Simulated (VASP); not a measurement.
**LaN in VASP: one cell, several levels of theory**

One table from this session's results is given with a row withheld; the runs are named, their logs left out.

Program: VASP 6.6.1. PAW datasets, plane waves. Note: simulated data, non-magnetic, for a generated structure that need not be the stable one.

**Starting point**

The cell comes from an earlier relaxation with r2SCAN in another program.

Space group F-43m (No. 216), cubic; a = 5.605 Å in the conventional setting, 22.01 Å³ an atom. Near La stand 4 N at 2.43 Å; near N stand 4 La at 2.43 Å.

The structure in full:

```xyz
2
Lattice="0.0000 2.8024 2.8024 2.8024 0.0000 2.8024 2.8024 2.8024 0.0000" Properties=species:S:1:pos:R:3 pbc="T T T"
La    0.0000    0.0000    0.0000
N     1.4012    1.4012    1.4012
```

The first run:

File INCAR:

```
ENCUT = 520.000000
SIGMA = 0.020000
EDIFF = 1.00e-07
GGA = PE
PREC = Accurate
IBRION = -1
ISIF = 2
ISMEAR = -1
NBANDS = 15
NELM = 120
NSW = 0
LASPH = .TRUE.
LCHARG = .TRUE.
LELF = .TRUE.
LWAVE = .FALSE.
LREAL = .FALSE.
```

File KPOINTS:

```
KPOINTS created by Atomic Simulation Environment
0
Gamma
8 8 8
0 0 0
```

File KPOINTS_OPT:

```
special points
6
Reciprocal
0.0000000000 0.0000000000 0.0000000000 1
0.5000000000 0.0000000000 0.5000000000 1
0.5000000000 0.2500000000 0.7500000000 1
0.3750000000 0.3750000000 0.7500000000 1
0.5000000000 0.5000000000 0.5000000000 1
0.6250000000 0.2500000000 0.6250000000 1
```

File POSCAR:

```
La N
 1.0000000000000000
    -0.0000000000000000    2.8023844609347810    2.8023844609347810
     2.8023844609347810    0.0000000000000000    2.8023844609347810
     2.8023844609347810    2.8023844609347810    0.0000000000000000
 La  N
   1   1
Cartesian
  0.0000000000000000  0.0000000000000000 -0.0000000000000000
  1.4011922304673903  1.4011922304673903  1.4011922304673903
```

Potentials: the recommended PBE PAW datasets, 16 valence electrons in the neutral cell.

Started as:

```console
$ mpirun -np 1 vasp_std
```

Steps of the session up to this table: Single point with PBE; Single point with r2SCAN; Single point with LDA; PBEsol; PBE+SOC; Linear response to a field, PBE.

One of the session's tables, all rows but one given; the rest of the session is left out.

```
  level  gap (eV)  pressure (GPa)
    PBE         ?               ?
 r2SCAN      1.53           -0.22
    LDA      1.02           -4.75
 PBEsol      1.07           -2.80
PBE+SOC      1.11            0.14
```

Estimate the missing values for PBE.

The run gave: gap (eV): 1.20; pressure (GPa): 0.23. In the column «gap (eV)» it lies between PBE+SOC (1.11) and r2SCAN (1.53).

What this shows: The gap spans 1.02 eV (LDA) to 1.53 eV (r2SCAN). Spin-orbit coupling changes the PBE gap by -0.09 eV. Leaving spin-orbit runs aside: At this one volume the pressure spans -4.7 GPa (LDA) to 0.2 GPa (PBE): PBE wants the largest cell and LDA the smallest. A mean ε∞ of 8.1 means a refractive index near 2.84 below the gap.

Cost: 6 timed runs behind this (inputs of 2 atoms) took 36 s to 37 min of wall time each (median 80 s), on one MPI rank of Intel Xeon Platinum 8488C. Among them: PBEsol single point, 36 s; PBE single point, 37 s; LDA single point, 38 s; r2SCAN single point, 2 min. This isn't a like-for-like benchmark. The hosts were shared, so the times are rough.
